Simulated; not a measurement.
## Ti4AlN3 at a changed volume — coordination and ¹⁴N quadrupole coupling

Cell: an entry of the Crystallography Open Database (COD), relaxed with PBE at fixed cell and then changed (volume scaled by 0.96, ions relaxed).

Space group P6_3/mmc (No. 194); a = 2.9506, c = 23.0798 Å, γ = 120.00°.

| site | Wyckoff | site symmetry | x | y | z |
| --- | --- | --- | --- | --- | --- |
| Ti1 | 4e | 3m. | 0.0000 | 0.0000 | 0.1555 |
| Ti5 | 4f | 3m. | 0.3333 | 0.6667 | 0.0542 |
| Al | 2c | -6m2 | 0.3333 | 0.6667 | 0.2500 |
| N11 | 2a | -3m. | 0.0000 | 0.0000 | 0.0000 |
| N13 | 4f | 3m. | 0.6667 | 0.3333 | 0.1062 |

One atom of each set is listed.

Level of theory: DFT, PBE, plane waves and PAW, scalar-relativistic, 420 eV cutoff, Γ-centred 14×14×2 k-points, Fermi–Dirac smearing 0.05 eV.

Q(¹⁴N) = 20.44 mb.

Q: Order the N environments from the weakest to the strongest quadrupole coupling.
A. N13: 6 Ti at 2.05–2.08 Å
B. N11: 6 Ti at 2.11 Å

A: A (0.089 MHz, η = 0.00), B (0.151 MHz, η = 0.00).

An axis of threefold or higher order runs through N13 and N11, so V_zz lies along it and η is zero.

The run finds no gap above 0.1 eV (a metal, or nearly one), so the gradients can move by 10 % or more with the k-mesh. At this changed cell the PBE pressure is 10 GPa.

The run behind this (16 atoms in its input) took 40 s of wall time on 4 threads of Intel Xeon Platinum 8259CL (Skylake/Cascade Lake), with a peak memory of 1.1 GiB. Command: `dft run input.yaml --threads 4 --pin off --max-ram 8192MiB --backend cpu --events-out ev --progress --plain --runs-dir out`. The host was shared, and the program was a development build.
